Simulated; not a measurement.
**Structures of Rb3Ag: which is lowest?**

Plane-wave DFT with scalar-relativistic PAW potentials, cutoff 420 eV, Γ-centred meshes chosen by cell and gap, Gaussian smearing with energies taken to zero width. Every cell was relaxed (cell and atoms) in a run of its own, within the symmetry of its start. Functional: PBE.

Relaxed structures (starts from databases or built by putting these elements on another compound's sites):
A. Pm-3n, 8 atoms in the computed cell, a = 7.675 Å; sites (symmetry × multiplicity) Rb -4m.2 × 6, Ag m-3. × 2; start: built
B. R-3c, 8 atoms in the computed cell, a = 8.772 Å, c = 25.232 Å; sites (symmetry × multiplicity) Rb .2 × 18, Ag -3. × 6; start: built
C. I4/mmm, 4 atoms in the computed cell, a = 6.462 Å, c = 10.600 Å; sites (symmetry × multiplicity) Rb -4m2 × 4 + 4/mmm × 2, Ag 4/mmm × 2; start: built
D. P6_3/mmc, 8 atoms in the computed cell, a = 6.688 Å, c = 11.881 Å; sites (symmetry × multiplicity) Rb -6m2 × 2 + 3m. × 4, Ag -6m2 × 2; start: built

Q: Rank them by energy. Could pressure change the order?

A:
| structure | group | E − E(lowest) (meV/atom) | V (Å³/atom) | gap on mesh (eV) |
| --- | --- | --- | --- | --- |
| B | R-3c | 0.0 | 70.06 | 0.00 |
| D | P6_3/mmc | 20.2 | 57.53 | 0.00 |
| C | I4/mmm | 82 | 55.33 | 0.00 |
| A | Pm-3n | 89 | 56.50 | 0.00 |

B is lowest, 20 meV/atom under D. D is denser by 12.52 Å³/atom, so pressure favours it: ΔE/ΔV, with ΔE in eV and 1 eV/Å³ = 160.2 GPa, gives about 0.3 GPa for equal enthalpy if both cells were rigid, a rough figure since the two compress differently. Other structures may lie lower than all of these, and vibrations aren't counted.

Cost: 4 timed runs behind this (PBE cell relaxation; inputs of 4 to 8 atoms) needed 33 s to 3.9 min of wall time each, on one thread of Intel Xeon 6975P-C (Granite Rapids) or Intel Xeon Platinum 8488C (Sapphire Rapids). Launch command: `dft run input.yaml --threads 1 --pin off --max-ram 2560MiB --backend cpu --events-out ev --progress --plain --runs-dir out`. The hosts were shared, and the program was a development build.
